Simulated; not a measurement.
# Mg2Si: band gap under strain

Aim: follow the gap of Mg2Si (antifluorite) through these states: +2.0 % biaxial strain in the (111) plane, free along [111]; +3.0 % biaxial strain in the (111) plane, free along [111]; +4.0 % biaxial strain in the (111) plane, free along [111]. The table at the end shows which levels were run.

Program: an electronic-structure code. PAW datasets, plane waves. Computed at 0 K without zero-point motion; spin polarisation is off.

### 1 The system as given

The unstrained cell was relaxed with r2SCAN; in each strained cell the atoms were relaxed again with r2SCAN. Names of k-points are those of the unstrained zone, where strain can split equivalent points. First state: +2.0 % biaxial strain in the (111) plane, free along [111].

It is trigonal, R-3m (No. 166); conventional cell a = 4.571 Å, c = 10.893 Å, 21.90 Å³ an atom. Near Si stand 8 Mg at 2.73–2.79 Å; near Mg stand 4 Si at 2.73–2.79 Å.

As a file:

```cif
data_structure
_symmetry_space_group_name_H-M 'R-3m:H'
_symmetry_Int_Tables_number 166
_cell_length_a 4.5712
_cell_length_b 4.5712
_cell_length_c 10.8929
_cell_angle_alpha 90.000
_cell_angle_beta 90.000
_cell_angle_gamma 120.000
_cell_volume 197.12
loop_
_atom_site_label
_atom_site_type_symbol
_atom_site_symmetry_multiplicity
_atom_site_Wyckoff_symbol
_atom_site_fract_x
_atom_site_fract_y
_atom_site_fract_z
_atom_site_occupancy
Si1 Si 3 a 0.00000 0.00000 0.00000 1
Mg1 Mg 6 c 0.33333 0.66667 0.91732 1
```

From earlier runs on the unstrained cell: PBE 0.20 eV, r2SCAN 0.45 eV, HSE06 0.56 eV; a = 6.338 Å.

### 2 +2.0 % biaxial strain in the (111) plane, free along [111]: PBE

Contents of input.yaml:

```yaml
crystal:
  lattice:
    - [-0.0585624293, 3.1737800199, 3.1737800199]
    - [3.1737800199, -0.0585624293, 3.1737800199]
    - [3.1737800199, 3.1737800199, -0.0585624293]
  atoms:
    - { symbol: Si, position: [0.0, 0.0, 0.0] }
    - { symbol: Mg, position: [0.250650448, 0.250650448, 0.250650448] }
    - { symbol: Mg, position: [0.749349552, 0.749349552, 0.749349552] }
kpoints:
  mp_grid: { grid: [8, 8, 8] }
  band_path:
    path:
      - [0.0, 0.0, 0.0]
      - [0.5, 0.0, 0.5]
      - [0.625, 0.25, 0.625]
      - [0.375, 0.375, 0.75]
      - [0.5, 0.5, 0.5]
      - [0.5, 0.25, 0.75]
      - [0.0, 0.5, 0.5]
    npoints: 1
hamiltonian:
  xc: pbe
scf:
  occupations: { method: fermi_dirac, width: 0.02 }
  n_extra_bands: 4
output:
  forces: true
  stress: true
  eigenvalues: true
  write_density: true
  write_potential: true
  elf: true
  volumetric_format: npy
```

Launch:

```console
$ dft run input.yaml --threads 2 --pin off --max-ram 18432MiB --backend cpu --events-out ev --progress --plain --runs-dir out
```

The runs that follow: +2.0 % biaxial strain in the (111) plane, free along [111]: r2SCAN; +2.0 % biaxial strain in the (111) plane, free along [111]: HSE06; +3.0 % biaxial strain in the (111) plane, free along [111]: PBE; +3.0 % biaxial strain in the (111) plane, free along [111]: r2SCAN; +3.0 % biaxial strain in the (111) plane, free along [111]: HSE06; +4.0 % biaxial strain in the (111) plane, free along [111]: PBE; +4.0 % biaxial strain in the (111) plane, free along [111]: r2SCAN; +4.0 % biaxial strain in the (111) plane, free along [111]: HSE06.

Q: Predict the outcome of this session.

The runs gave:

Least gap in eV (negative: overlap), with the change from the unstrained cell in brackets:

```
                                                     state  volume change (%)            PBE        r2SCAN         HSE06
+2.0 % biaxial strain in the (111) plane, free along [111]               +3.2   0.09 (-0.11)  0.34 (-0.11)  0.46 (-0.10)
+3.0 % biaxial strain in the (111) plane, free along [111]               +4.9   0.02 (-0.18)  0.27 (-0.18)  0.39 (-0.17)
+4.0 % biaxial strain in the (111) plane, free along [111]               +6.6  -0.05 (-0.25)  0.20 (-0.25)  0.32 (-0.24)
```

**Reading.** With HSE06, of the states in the table +4.0 % biaxial strain in the (111) plane, free along [111] shifts the gap most, by -0.244 eV. PBE and HSE06 differ by 0.36 eV on the unstrained gap, and by at most 0.01 eV on its change: PBE follows the response to strain far better than the gap itself. Under +4.0 % biaxial strain in the (111) plane, free along [111] PBE gives no gap, or under 0.02 eV, while HSE06 has one.

Wall times with 3 atoms in the input: PBE single point (4 runs), 0.84 to 1.6 s each on 2 threads; r2SCAN single point (4 runs), 2.1 to 3.8 s each on 2 threads; HSE06 single point (4 runs), 14 to 18 s each on one NVIDIA H100 GPU, with 2 threads. They ran on 2 threads of AMD EPYC 7R13 (Zen 3), plus one NVIDIA H100 GPU for 4 of the runs. The times give a sense of scale, and aren't a controlled comparison. The hosts were shared with other jobs. The program was a development build.
